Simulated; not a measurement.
# BaThO3 (perovskite): zero-pressure volume and bulk modulus with RPBE + D4

An exercise on one series of results from a longer session: the logs are not shown, and one member is left open.

Program: an electronic-structure code. Level of theory: DFT RPBE + D4, scalar-relativistic, plane waves, PAW. These are calculated values, not measurements.

## Starting point

Symmetry: Pm-3m, No. 221, cubic system. The conventional cell has a = 4.480 Å, b = 4.480 Å, c = 4.480 Å, α = 90.00°, β = 90.00°, γ = 90.00°. Ba (site symmetry m-3m) has 12 O at 3.17 Å as nearest neighbours. Around Th (site symmetry m-3m) lie 6 O at 2.24 Å. O (site symmetry 4/mmm) is surrounded by 2 Th at 2.24 Å and 4 Ba at 3.17 Å.

As a file:

```
Ba Th O
1.0
     4.48000    0.00000    0.00000
     0.00000    4.48000    0.00000
     0.00000    0.00000    4.48000
Ba Th O
1 1 3
Direct
  0.00000 0.00000 0.00000
  0.50000 0.50000 0.50000
  0.00000 0.50000 0.50000
  0.50000 0.50000 0.00000
  0.50000 0.00000 0.50000
```

An earlier run on this cell at PBE gave 9.69 GPa at 17.983 Å³/atom (6×6×6 mesh), mesh gap 3.00 eV. The cell is compressed at this level.

The first run:

The input, input.yaml:

```yaml
crystal:
  lattice:
    - [4.4800017937, 0.0, 0.0]
    - [0.0, 4.4800017937, 0.0]
    - [0.0, 0.0, 4.4800017937]
  atoms:
    - { symbol: Ba, position: [0.0, 0.0, 0.0] }
    - { symbol: Th, position: [0.5, 0.5, 0.5] }
    - { symbol: O, position: [0.0, 0.5, 0.5] }
    - { symbol: O, position: [0.5, 0.5, 0.0] }
    - { symbol: O, position: [0.5, 0.0, 0.5] }
basis:
  ecutwfc: 420
  ecutrho_ratio: 4
kpoints:
  mp_grid: { grid: [6, 6, 6] }
hamiltonian:
  xc: rpbe
  dispersion: d4
scf:
  occupations: { method: gaussian, width: 0.05 }
output:
  forces: true
  stress: true
  eigenvalues: true
```

Command:

```
> dft run input.yaml --threads 8 --pin off --max-ram 12288MiB --backend cpu --events-out ev --progress --plain --runs-dir out
```

Steps of the session up to this table: At the given cell; Stepping to 19.036 Å³/atom; Stepping to 19.278 Å³/atom; Volume × 0.98 of the new zero; Volume × 1.02 of the new zero; Volume × 0.96 of the new zero; Volume × 1.04 of the new zero.

One of the session's tables, all rows but one given; the rest of the session is left out.

It belongs to the step «Energy and pressure against volume». 

| volume (Å³/atom) | energy (meV/atom) | pressure (GPa) |
| --- | --- | --- |
| 18.507 | 11.20 | 4.86 |
| 18.892 | ? | ? |
| 19.278 | 0.00 | -0.03 |
| 19.663 | 2.58 | -2.13 |
| 20.049 | 10.01 | -4.02 |

Estimate the missing values for volume (Å³/atom) = 18.892.

Worked estimate for «energy (meV/atom)». A straight line through the neighbours (18.507, 11.20) and (19.278, 0.00) gives 11.20 + (0.00 − 11.20) × (18.892 − 18.507) / (19.278 − 18.507) = 5.61; a parabola fitted to 3 rows on both sides gives 2.88.

The run gave: energy (meV/atom): 2.66; pressure (GPa): 2.29. In «energy (meV/atom)» the line misses by +2.95 and the parabola by +0.22.

Timing: 8 of the runs behind this (inputs of 5 atoms) took 0.68 to 0.85 s of wall time each (median 0.81 s), on 8 threads of Arm Neoverse V1. For example: PBE single point, 0.68 s. The hosts were shared, and the program was a development build.
